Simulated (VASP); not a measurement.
The system is CrN.

```
Cr N
1.0
     2.89625    0.00000    0.00000
    -1.44812    2.50822    0.00000
     0.00000    0.00000    2.82659
Cr N
1 1
Direct
  0.00000 0.00000 0.00000
  0.66667 0.33333 0.50000
```

The cell comes from a database or a generator and needn't be the stable form of this composition.

| Quantity | Value |
| --- | --- |
| Program | VASP 6.6.1 |
| Task | relaxation of cell and atoms |
| Functional | r2SCAN |
| Potentials or basis | VASP PAW PBE potentials, release 64 (Cr_pv, N) |
| Cutoff | 600 eV |
| k mesh | 11 × 11 × 9 |
| Occupations | gaussian, width 0.05 eV |
| Spin | collinear spin, ferromagnetic start |
| Starting moments | [3.0, 0.0] μB |

At the start: pressure -48.3 GPa; volume 10.27 Å³/atom.

Question: Where does the relaxation end?

Answer: Over 10 steps the energy falls by 437.4 meV/atom and the volume is 8.01 Å³/atom (-22.0 %); space group P-6m2 (No. 187, to 0.05 Å); moment 0.55 μB per cell.

The path:
| step | energy change (eV) | largest force (eV/Å) | pressure (GPa) | volume (Å³) |
| --- | --- | --- | --- | --- |
| 1 | 0.0000 | 0.0000 | -48.33 | 20.53 |
| 2 | 0.5867 | 0.0000 | 156.72 | 12.62 |
| 3 | -0.8628 | 0.0000 | -6.52 | 16.39 |
| 4 | -0.8670 | 0.0000 | -2.72 | 16.21 |
| 5 | -0.8674 | 0.0000 | -0.94 | 16.13 |
| 6 | -0.8741 | 0.0000 | 0.61 | 15.98 |
| 7 | -0.8748 | 0.0000 | 0.21 | 16.01 |
| 8 | -0.8748 | 0.0000 | 0.24 | 16.01 |
| 9 | -0.8748 | 0.0000 | -0.31 | 16.04 |
| 10 | -0.8748 | 0.0000 | 0.03 | 16.02 |

Final structure:
```
Cr N
1.0
     2.67861    0.00000    0.00000
    -1.33931    2.31975    0.00000
     0.00000    0.00000    2.57835
Cr N
1 1
Cartesian
  0.0000 0.0000 2.5784
  1.3393 0.7732 1.2892
```

Caveat: the volume moved by over 15 % at a fixed basis, so the end points are rough; the PAW data sets were made with another functional, which shifts forces and pressure a little; a cell with one magnetic atom can't hold antiferromagnetic order, which such compounds often take.

Time and hardware: the r2SCAN cell relaxation behind this (2 atoms in its input) took 8.9 min of wall time on one MPI rank of Intel Xeon 6975P-C (Granite Rapids). The command was `mpirun -np 1 vasp_std > vasp.out`. The host was shared, so the time is rough.
